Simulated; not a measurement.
Zincblende CsH, relaxed with r2SCAN: 5 runs, each a construction of maximally localised Wannier functions. The symmetry is F-43m (No. 216, cubic); a = 6.990 Å in the conventional setting, 42.70 Å³ an atom. Cs is surrounded by 4 H at 3.03 Å; H is surrounded by 4 Cs at 3.03 Å. Computed, not measured; no magnetism was allowed, and whether the structure is a known phase isn't checked.

```
Cs H
1.0
     0.00000    3.49517    3.49517
     3.49517    0.00000    3.49517
     3.49517    3.49517    0.00000
Cs H
1 1
Direct
  0.00000 0.00000 0.00000
  0.25000 0.25000 0.25000
```

Windows count from the top of the filled bands; a dash means that no such window was set (without an outer window there is no disentanglement). Rows marked drawn have settings drawn at random (some not listed).

```json
{"functional": "PBE", "SCF mesh": "6×6×6", "trial orbitals": "H s", "functions": "1", "mesh": "4×4×4", "window (eV)": "–", "frozen (eV)": "–", "settings": "chosen", "Ω total (Å²)": "2.28", "Ω invariant (Å²)": "2.28", "largest spread (Å²)": "2.28", "least projectability": "0.90", "interpolation miss of the model's filled bands (eV, to the nearest computed level)": "0.005"}
{"functional": "r2SCAN", "SCF mesh": "6×6×6", "trial orbitals": "H s", "functions": "1", "mesh": "4×4×4", "window (eV)": "–", "frozen (eV)": "–", "settings": "chosen", "Ω total (Å²)": "2.18", "Ω invariant (Å²)": "2.18", "largest spread (Å²)": "2.18", "least projectability": "0.91", "interpolation miss of the model's filled bands (eV, to the nearest computed level)": "0.004"}
{"functional": "HSE06", "SCF mesh": "4×4×4", "trial orbitals": "H s", "functions": "1", "mesh": "4×4×4", "window (eV)": "–", "frozen (eV)": "–", "settings": "chosen", "Ω total (Å²)": "2.18", "Ω invariant (Å²)": "2.17", "largest spread (Å²)": "2.18", "least projectability": "0.92", "interpolation miss of the model's filled bands (eV, to the nearest computed level)": "–"}
{"functional": "PBE", "SCF mesh": "6×6×6", "trial orbitals": "H s (loose tolerance)", "functions": "1", "mesh": "4×4×4", "window (eV)": "–", "frozen (eV)": "–", "settings": "drawn", "Ω total (Å²)": "2.28", "Ω invariant (Å²)": "2.28", "largest spread (Å²)": "2.28", "least projectability": "0.90", "interpolation miss of the model's filled bands (eV, to the nearest computed level)": "0.005"}
```

Question: Estimate from these rows what the further settings give.

| functional | SCF mesh | trial orbitals | functions | mesh | window (eV) | frozen (eV) | settings |
| --- | --- | --- | --- | --- | --- | --- | --- |
| PBE | 6×6×6 | H s | 1 | 6×6×6 | – | – | chosen |

Answer:

| functional | SCF mesh | trial orbitals | functions | mesh | window (eV) | frozen (eV) | settings | Ω total (Å²) | Ω invariant (Å²) | largest spread (Å²) | least projectability | interpolation miss of the model's filled bands (eV, to the nearest computed level) |
| --- | --- | --- | --- | --- | --- | --- | --- | --- | --- | --- | --- | --- |
| PBE | 6×6×6 | H s | 1 | 6×6×6 | – | – | chosen | 2.46 | 2.45 | 2.46 | 0.90 | 0.000 |

For H s with PBE the spread goes 2.28 Å² (4×4×4), 2.46 Å² (6×6×6): finite differences on a coarse mesh understate it.

Spin-orbit coupling is left out.

Time and hardware: 5 timed runs behind this (inputs of 2 atoms) needed 2.7 to 50 s of wall time each (median 3.1 s), on 4 threads of Arm Neoverse N1. Launch command: `dft run input.yaml --threads 4 --pin off --max-ram 3686MiB --backend cpu --events-out ev --progress --plain --runs-dir out`. The hosts were shared, so the times are rough. The program was a development build.
